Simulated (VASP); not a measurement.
# Si6H4C in VASP: single point with PBE+D3(BJ)

Aim: the single point of Si6H4C with PBE+D3(BJ).

Program: VASP 6.6.1. These are calculated values, not measurements. Logs are shortened: lines on timing, memory, paths and dates and some standing lists are left out, and cuts for length are marked.

### 1 The slab as given

The cell holds a slab with vacuum, 22 atoms: a = 7.681 Å, b = 3.840 Å, c = 22.809 Å, α = 90.00°, β = 90.00°, γ = 90.00°.

The cell was built by a generator and needn't be a form met in nature.

### 2 Single point, PBE+D3(BJ)

File INCAR:

```
SYSTEM = Si6H4C
  PREC = Accurate
  ENCUT = 520
  EDIFF = 1E-6
  ISMEAR = 0
  SIGMA = 0.05
  LREAL = Auto
  LASPH = .TRUE.
  NELM = 60
  ALGO = Fast
  ISIF = 2
  LWAVE = .FALSE.
  LCHARG = .TRUE.
  LDIPOL = .TRUE.
  IDIPOL = 3
  DIPOL = 0.5 0.5 0.547
  GGA = PE
  IVDW = 12
  LELF = .TRUE.
  LVHAR = .TRUE.
  LVACPOTAV = .TRUE.
  NBANDS = 49
```

File KPOINTS:

```
Automatic mesh
0
G
  3 6 1
  0 0 0
```

File POSCAR:

```
Si6H4C
1.0
    7.6805938572      0.0000000000      0.0000000000
    0.0000000000      3.8402969286      0.0000000000
    0.0000000000      0.0000000000     22.8087500000
Si H C
12 8 2
Direct
    0.0964438998      0.0012127765      0.6566705357
    0.4035561002     -0.0012127765      0.6566705357
    0.0076297697      0.5001331457      0.6065783685
    0.4923702303      0.4998668543      0.6065783685
    0.2500000000      0.5000000000      0.5428171279
    0.7500000000      0.5000000000      0.5504526018
    0.2500000000      0.0000000000      0.4847776648
    0.7500000000      0.0000000000      0.4897610651
   -0.0029024284     -0.0000979147      0.4278487389
    0.5029024284      0.0000979147      0.4278487389
    0.0000000000      0.5000000000      0.3691565737
    0.5000000000      0.5000000000      0.3691565737
   -0.1510299882      0.5000000000      0.3288211761
    0.1510299882      0.5000000000      0.3288211761
    0.3489700118      0.5000000000      0.3288211761
    0.6510299882      0.5000000000      0.3288211761
    0.1188131001      0.2975047596      0.7542954987
    0.0777146806     -0.1468756986      0.7687962410
    0.4222853194      0.1468756986      0.7687962410
    0.3811868999     -0.2975047596      0.7542954987
    0.1498358882      0.0315971297      0.7400602848
    0.3501641118     -0.0315971297      0.7400602848
```

Potentials or basis: VASP PAW PBE potentials, release 64 (Si, H, C).

Started as:

```
cat potpaw_PBE.64/Si/POTCAR potpaw_PBE.64/H/POTCAR potpaw_PBE.64/C/POTCAR > POTCAR
mpirun -np 1 vasp_std > vasp.out
```

OUTCAR:

```text
SYSTEM = Si6H4C
   PREC = Accurate
   ENCUT = 520
   EDIFF = 1E-6
   ISMEAR = 0
   LREAL = Auto
   LASPH = .TRUE.
   NELM = 60
   ISIF = 2
   GGA = PE
   IVDW = 12
 IVDW          = 12

 ion  position               nearest neighbor table
   1  0.096  0.001  0.657-  21 1.95   3 2.33   3 2.34   2 2.36
   2  0.404  0.999  0.657-  22 1.95   4 2.33   4 2.34   1 2.36
   3  0.008  0.500  0.607-   1 2.33   1 2.34   6 2.36   5 2.36
   4  0.492  0.500  0.607-   2 2.33   2 2.34   6 2.36   5 2.36
   5  0.250  0.500  0.543-   7 2.33   7 2.33   3 2.36   4 2.36
   6  0.750  0.500  0.550-   3 2.36   4 2.36   8 2.37   8 2.37
   7  0.250  0.000  0.485-   5 2.33   5 2.33  10 2.34   9 2.34
   8  0.750  0.000  0.490-   9 2.37  10 2.37   6 2.37   6 2.37
   9  0.997  1.000  0.428-   7 2.34  11 2.34  11 2.34   8 2.37
  10  0.503  0.000  0.428-   7 2.34  12 2.34  12 2.34   8 2.37
  11  0.000  0.500  0.369-  13 1.48  14 1.48   9 2.34   9 2.34
  12  0.500  0.500  0.369-  15 1.48  16 1.48  10 2.34  10 2.34
  13  0.849  0.500  0.329-  11 1.48
  14  0.151  0.500  0.329-  11 1.48
  15  0.349  0.500  0.329-  12 1.48
  16  0.651  0.500  0.329-  12 1.48
  17  0.119  0.298  0.754-  21 1.10
  18  0.078  0.853  0.769-  21 1.10
  19  0.422  0.147  0.769-  22 1.10
  20  0.381  0.702  0.754-  22 1.10
  21  0.150  0.032  0.740-  17 1.10  18 1.10  22 1.56   1 1.95
  22  0.350  0.968  0.740-  20 1.10  19 1.10  21 1.56   2 1.95

  LATTYP: Found a simple orthorhombic cell.
 ALAT       =     3.8402969286
 B/A-ratio  =     2.0000000000
 C/A-ratio  =     5.9393193870

  Lattice vectors:

 A1 = (   0.0000000000,  -3.8402969286,   0.0000000000)
 A2 = (   7.6805938572,   0.0000000000,   0.0000000000)
 A3 = (   0.0000000000,   0.0000000000,  22.8087500000)

Analysis of symmetry for initial positions (statically):
=====================================================================
 Subroutine PRICEL returns:
 Original cell was already a primitive cell.

 Routine SETGRP: Setting up the symmetry group for a
 simple orthorhombic supercell.

 Subroutine GETGRP returns: Found  2 space group operations
 (whereof  1 operations were pure point group operations)
 out of a pool of  8 trial point group operations.

The static configuration has the point symmetry C_1 .
 The point group associated with its full space group is C_2 .

Analysis of symmetry for dynamics (positions and initial velocities):
=====================================================================
 Subroutine PRICEL returns:
 Original cell was already a primitive cell.

 Routine SETGRP: Setting up the symmetry group for a
 simple orthorhombic supercell.

 Subroutine GETGRP returns: Found  2 space group operations
 (whereof  1 operations were pure point group operations)
 out of a pool of  8 trial point group operations.

The dynamic configuration has the point symmetry C_1 .
 The point group associated with its full space group is C_2 .

 Subroutine INISYM returns: Found  2 space group operations
 (whereof  1 operations are pure point group operations),
 and found     1 'primitive' translations

----------------------------------------------------------------------------------------

                                     Primitive cell

  volume of cell :     672.7614

  direct lattice vectors                    reciprocal lattice vectors
     7.680593857  0.000000000  0.000000000     0.130198266  0.000000000  0.000000000
     0.000000000  3.840296929  0.000000000     0.000000000  0.260396531  0.000000000
     0.000000000  0.000000000 22.808750000     0.000000000  0.000000000  0.043842823

  length of vectors
     7.680593857  3.840296929 22.808750000     0.130198266  0.260396531  0.043842823

  position of ions in fractional coordinates (direct lattice)
     0.096443900  0.001212776  0.656670536
     0.403556100  0.998787224  0.656670536
     0.007629770  0.500133146  0.606578369
     0.492370230  0.499866854  0.606578369
     0.250000000  0.500000000  0.542817128
     0.750000000  0.500000000  0.550452602
[... 14 lines left out ...]
     0.149835888  0.031597130  0.740060285
     0.350164112  0.968402870  0.740060285

  ion indices of the primitive-cell ions
   primitive index   ion index
                 1           1
                 2           2
                 3           3
                 4           4
                 5           5
                 6           6
[... 14 lines left out ...]
                21          21
                22          22

----------------------------------------------------------------------------------------

 KPOINTS: Automatic mesh

Automatic generation of k-mesh.
 Grid dimensions read from file:
 generate k-points for:    3    6    1

 Generating k-lattice:

  Cartesian coordinates                     Fractional coordinates (reciprocal lattice)
     0.043399422  0.000000000  0.000000000     0.333333333  0.000000000  0.000000000
     0.000000000  0.043399422  0.000000000     0.000000000  0.166666667  0.000000000
     0.000000000  0.000000000  0.043842823     0.000000000  0.000000000  1.000000000

  Length of vectors
     0.043399422  0.043399422  0.043842823

  Shift w.r.t. Gamma in fractional coordinates (k-lattice)
     0.000000000  0.000000000  0.000000000

 Subroutine IBZKPT returns following result:
 ===========================================

 Found     10 irreducible k-points:

 Following reciprocal coordinates:
            Coordinates               Weight
  0.000000  0.000000  0.000000      1.000000
  0.333333  0.000000  0.000000      2.000000
  0.000000  0.166667  0.000000      2.000000
  0.333333  0.166667  0.000000      2.000000
 -0.333333  0.166667  0.000000      2.000000
  0.000000  0.333333  0.000000      2.000000
  0.333333  0.333333  0.000000      2.000000
 -0.333333  0.333333  0.000000      2.000000
  0.000000  0.500000  0.000000      1.000000
  0.333333  0.500000  0.000000      2.000000
   k-points           NKPTS =     10   k-points in BZ     NKDIM =     10   number of bands    NBANDS=     49
   number of dos      NEDOS =    301   number of ions     NIONS =     22
   total plane-waves  NPLWV = 324000
   dimension x,y,z NGX =    60 NGY =   30 NGZ =  180
   dimension x,y,z NGXF=   120 NGYF=   60 NGZF=  360
   ions per type =              12   8   2
   NGX,Y,Z   is equivalent  to a cutoff of  12.99, 12.99, 13.12 a.u.
   NGXF,Y,Z  is equivalent  to a cutoff of  25.97, 25.97, 26.24 a.u.
 SYSTEM =  Si6H4C
   PREC   = accura    normal or accurate (medium, high low for compatibility)
   ISTART =      0    job   : 0-new  1-cont  2-samecut
   ICHARG =      2    charge: 1-file 2-atom 10-const
   ISPIN  =      1    spin polarized calculation?
   LNONCOLLINEAR =      F non collinear calculations
   LSORBIT =      F    spin-orbit coupling
   LASPH  =      T    aspherical Exc in radial PAW
   ENCUT  =  520.0 eV  38.22 Ry    6.18 a.u.  14.28  7.14 42.41*2*pi/ulx,y,z
   NELM   =     60;   NELMIN=  2; NELMDL= -5     # of ELM steps
   EDIFF  = 0.1E-05   stopping-criterion for ELM
   LREAL  =      T    real-space projection
   EDIFFG = 0.1E-04   stopping-criterion for IOM
   NSW    =      0    number of steps for IOM
   IBRION =     -1    ionic relax: 0-MD 1-quasi-New 2-CG
   NFREE  =      0    steps in history (QN), initial steepest desc. (CG)
   ISIF   =      2    stress and relaxation
   ISYM   =      2    0-nonsym 1-usesym 2-fastsym
   POTIM  = 0.5000    time-step for ionic-motion
   TEBEG  =    0.0;   TEEND  =   0.0 temperature during run
   PSTRESS=    0.0 pullay stress
   NELECT =      64.0000    total number of electrons
   NUPDOWN=      -1.0000    fix difference up-down
   EMIN   =  10.00;   EMAX   =-10.00  energy-range for DOS
   EFERMI =   0.00;   METHOD = LEGACY
   ISMEAR =     0;   SIGMA  =   0.05  broadening in eV -4-tet -1-fermi 0-gaus
   EFERMI_NEDOS =   21; number of points for ismear=-14 and -15
   IALGO  =     68    algorithm
   IMIX   =      4    mixing-type and parameters
     AMIX     =   0.40;   BMIX     =  1.00
     AMIX_MAG =   1.60;   BMIX_MAG =  1.00
  volume/ion in A,a.u.               =      30.58       206.36
  Fermi-wavevector in a.u.,A,eV,Ry     =   0.747334  1.412256  7.598954  0.558507
  Thomas-Fermi vector in A             =   1.843364
   LORBIT       =      0    0 simple, 1 ext, 2 COOP (PROOUT), +10 PAW based schemes
   GGA     = PE    functional components
   LHFCALC =     F    Hartree Fock is set to
   AEXX    =    0.0000 exact exchange contribution
   IVDW    =    12    specifies the selected vdW correction
   LEPSILON=     F    determine dielectric tensor
   LRPA    =     F    only Hartree local field effects (RPA)
 non-spin polarized calculation
 RMM-DIIS sequential band-by-band and
 Gauss-broadening in eV      SIGMA  =   0.05
  energy-cutoff  :      520.00
  volume of cell :      672.76
 maximum number of plane-waves:     18150
 NGX is ok and might be reduce to    60
   NGX = 29   NGY = 15   NGZ = 85

 dipolmoment           0.000000      0.000000      0.004339 electrons x Angstroem

 number of electron      63.9999999 magnetization

 dipolmoment           0.000000      0.000000     -0.144221 electrons x Angstroem

 Free energy of the ion-electron system (eV)
  ---------------------------------------------------
  ext. energy  EPLUGINS =         0.00000000
  ---------------------------------------------------
  free energy    TOTEN  =      -109.14996130 eV

  energy without entropy =     -109.14996130  energy(sigma->0) =     -109.14996130

 E-fermi :  -0.4587     XC(G=0):  -4.6680

 val. band max:       -0.7165924207   @ k =   0.3333   0.0000   0.0000
 cond. band min:       0.5806860169   @ k =   0.0000   0.0000   0.0000
 fundamental gap:      1.2972784376
 Fermi energy:        -0.4587076172

 k-point     1 :       0.0000    0.0000    0.0000
  band No.  band energies     occupation
      1     -15.1987      2.00000
      2     -11.8857      2.00000
      3     -11.5114      2.00000
      4     -11.0139      2.00000
      5     -10.0338      2.00000
      6      -9.9319      2.00000
[... 36 lines left out ...]
     43       2.9402      0.00000
     44       2.9571      0.00000
[... 381 lines left out ...]
      3      -9.8116      2.00000
      4      -9.7072      2.00000
      5      -9.1437      2.00000
      6      -9.0628      2.00000
[... 36 lines left out ...]
     43       3.6294      0.00000
     44       4.0880      0.00000
 [bands above 44 left out]

------------------------ aborting loop because EDIFF is reached ----------------------------------------

 Edisp (eV)   -3.43594

 E8    (eV) :    -1.3878

  FORCE on cell =-STRESS in cart. coord.  units (eV):
  Direction    XX          YY          ZZ          XY          YZ          ZX
  --------------------------------------------------------------------------------------
  -------------------------------------------------------------------------------------
  Total       5.21198     1.49948    -0.25450    -0.13152     0.00000     0.00000
  in kB      12.41229     3.57100    -0.60609    -0.31323     0.00000     0.00000
  external pressure =        5.13 kB  Pullay stress =        0.00 kB

 VOLUME and BASIS-vectors are now :
 -----------------------------------------------------------------------------
  energy-cutoff  :      520.00
  volume of cell :      672.76
      direct lattice vectors                 reciprocal lattice vectors
     7.680593857  0.000000000  0.000000000     0.130198266  0.000000000  0.000000000
     0.000000000  3.840296929  0.000000000     0.000000000  0.260396531  0.000000000
     0.000000000  0.000000000 22.808750000     0.000000000  0.000000000  0.043842823

 POSITION                                       TOTAL-FORCE (eV/Angst)
 -----------------------------------------------------------------------------------
      0.74075      0.00466     14.97783        -0.005022      0.002722     -0.007810
      3.09955      3.83564     14.97783         0.005022     -0.002722     -0.007810
      0.05860      1.92066     13.83529         0.004421      0.000389     -0.000659
      3.78170      1.91964     13.83529        -0.004421     -0.000389     -0.000659
      1.92015      1.92015     12.38098        -0.000000      0.000000     -0.005583
      5.76045      1.92015     12.55514        -0.000000      0.000000      0.004619
[... 14 lines left out ...]
      1.15083      0.12134     16.87985         0.001881      0.001990     -0.012764
      2.68947      3.71895     16.87985        -0.001881     -0.001990     -0.012764
 -----------------------------------------------------------------------------------
    total drift:                                0.000000      0.000000     -0.013070

  FREE ENERGIE OF THE ION-ELECTRON SYSTEM (eV)
  ---------------------------------------------------
  free  energy   TOTEN  =      -112.5859023745 eV

  energy  without entropy=     -112.5859023745  energy(sigma->0) =     -112.58590237

 vacuum level on the upper side and lower side of the slab         3.550         4.435
```

Run time: 8.2 min. Hardware: 1 thread of Intel Xeon 6975P-C (Granite Rapids), shared host; peak memory 0.76 GiB.

What came out:

```
Free energy                            : -112.5859 eV
Largest force                          : 0.200 eV/Å
Band gap on the k mesh                 : 1.30 eV, indirect (least direct gap 1.35 eV)
Dispersion energy per atom             : -0.156 eV
Ionisation potential of the upper face : 4.27 eV
```

Forces on the atoms (eV/Å):
```
Si  -0.005  0.003 -0.008
Si   0.005 -0.003 -0.008
Si   0.004  0.000 -0.001
Si  -0.004  0.000 -0.001
Si   0.000  0.000 -0.006
Si   0.000  0.000  0.005
Si   0.000  0.000  0.003
Si   0.000  0.000  0.000
Si  -0.003 -0.001  0.002
Si   0.003  0.001  0.002
Si  -0.200 -0.003 -0.016
Si   0.200  0.003 -0.016
H    0.122 -0.001 -0.019
H   -0.101 -0.001  0.043
H    0.101  0.001  0.043
H   -0.122  0.001 -0.019
H   -0.006  0.019  0.004
H   -0.006 -0.008  0.007
H    0.006  0.008  0.007
H    0.006 -0.019  0.004
C    0.002  0.002 -0.013
C   -0.002 -0.002 -0.013
```

Levels at points of the mesh, in eV from the valence-band top:
| k point | band 29 | band 30 | band 31 | band 32 | band 33 | band 34 | band 35 | band 36 |
| --- | --- | --- | --- | --- | --- | --- | --- | --- |
| (0.00, 0.00, 0.00) | -0.58 | -0.43 | -0.30 | -0.05 | 1.30 | 1.58 | 2.32 | 2.49 |
| (0.00, 0.50, 0.00) | -1.26 | -1.11 | -0.71 | -0.70 | 1.47 | 2.25 | 2.32 | 2.48 |

PBE gaps usually lie below the measured ones, often by a third to a half.
